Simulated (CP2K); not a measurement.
**CuO in CP2K: the effect of functional**

CuO:

```
CELL_PARAMETERS angstrom
3.28802 0.00000 0.00000
-1.64401 2.84751 0.00000
0.00000 0.00000 5.38502
ATOMIC_POSITIONS crystal
Cu 0.66667 0.33333 0.00000
Cu 0.33333 0.66667 0.50000
O 0.66667 0.33333 0.62520
O 0.33333 0.66667 0.12520
```

Measurements of this composition are mostly on another form, of space group No. 15.

Alike in all runs:

* Program: CP2K 2026.2
* Task: band structure
* Potentials or basis: POTENTIAL_UZH Cu GTH-PBE-q11, O GTH-PBE-q6; TZVP-MOLOPT-PBE-GTH basis
* Density cutoff: 11565 eV
* k mesh: 9 × 9 × 5
* Occupations: fermi-dirac, width 0.05 eV
* Spin: no spin polarisation

Q: One run gave: pressure -8.0 GPa. Which functional did it use?
A. TASK
B. WC
C. LDA
D. PBEsol
E. optB88-vdW

A: E.

```csv
functional,pressure (GPa)
LDA,-16.9
PBEsol,-13.2
WC,-12.8
optB88-vdW,-8.0
RPBE,-4.0
TASK,-13.0
```

Caveats: the potentials were made for another functional, which shifts forces and pressure; the basis of atomic orbitals isn't converged, which shifts pressures, moduli and gaps; the run has no spin polarisation.

Runs at the PBE level aren't shown here.

Wall-clock times with 4 atoms in the input: LDA band structure, 62 s; WC band structure, 69 s; PBEsol band structure, 70 s; RPBE band structure, 74 s; optB88-vdW band structure, 75 s; TASK band structure, 3.2 min. They ran on 2 MPI ranks of Arm Neoverse V2. This isn't a like-for-like benchmark. The hosts were shared with other jobs, which can slow a run.
